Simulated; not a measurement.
# Computed properties of Al3SbP2 (ordering on zincblende)

All numbers come from an electronic-structure code. Values at 0 K without nuclear motion; no magnetic order is allowed, and the phase may be a hypothetical one.

The cell is Al3SbP2 as one 6-atom ordering (P3m1) on the zincblende lattice; cell and atoms were relaxed with r2SCAN. Around P lie 4 Al at 2.37–2.44 Å; around P lie 4 Al at 2.38–2.44 Å; around Sb lie 4 Al at 2.57–2.65 Å; around Al lie 4 P at 2.38–2.44 Å; around Al lie 3 P at 2.44 Å and 1 Sb at 2.65 Å; around Al lie 1 P at 2.37 Å and 3 Sb at 2.57 Å.

Space group P3m1 (No. 156). a = 4.032 Å, b = 4.032 Å, c = 9.920 Å, α = 90.00°, β = 90.00°, γ = 120.00°
```tsv
atom	site	symmetry	x	y	z
P	1a	3m.	0.0000	0.0000	0.0112
P	1b	3m.	0.3333	0.6667	0.3235
Sb	1c	3m.	0.6667	0.3333	0.6633
Al	1b	3m.	0.3333	0.6667	0.0838
Al	1c	3m.	0.6667	0.3333	0.3960
Al	1a	3m.	0.0000	0.0000	0.7723
```

Relaxed lattice by functional, symmetry kept:
```csv
functional,k mesh,a (Å),c (Å),volume (Å³/atom)
PBE,12×12×4,4.054,9.988,23.69
r2SCAN,6×6×2,4.032,9.920,23.28
```

On this one geometry the levels give:

| level | k mesh | gap (eV) | kind | edges | least direct gap (eV) | rough cost |
| --- | --- | --- | --- | --- | --- | --- |
| PBE | 12×12×4 | 0.35 | indirect | Γ → M | 0.80 | 30 core-seconds |
| PBE+SOC | 12×12×4 | 0.14 | indirect | Γ → M | 0.59 | 2.6 core-minutes |
| r2SCAN | 12×12×4 | 0.59 | indirect | Γ → M | 1.23 | 50 core-seconds |
| HSE06 | 6×6×2 | 0.88 | indirect | Γ → M | 1.49 | 5 core-minutes |
| PBE0 | 6×6×2 | 1.53 | indirect | Γ → M | 2.13 | 5 core-minutes |

PBE, PBE+SOC: smearing of 0.02 eV; the others have fixed occupations.
Wave cutoffs: 420 eV, 500 eV (r2SCAN).
Costs come from shared machines and give only the order; PBE's includes the band path. The runs had 4 threads of Arm Neoverse V2, with other jobs on the host.

HSE06 gives an indirect gap of 0.88 eV, from Γ to M; the least direct gap is 1.49 eV at Γ. Spin-orbit coupling changes the PBE gap by -0.206 eV, to 0.14 eV.

r2SCAN covers 45 % of the step from PBE to HSE06, while HSE06 needs about 5 times r2SCAN's rough cost (on a coarser mesh). For gaps to 0.1 eV, spin-orbit coupling (up to 0.21 eV here) has to be included. Among these functionals the gap stays indirect.

Only the levels marked +SOC include spin-orbit coupling.

Small gaps with spin-orbit coupling can be splittings of inverted bands, not the fundamental gap; semilocal functionals often invert bands that the real crystal keeps in order.
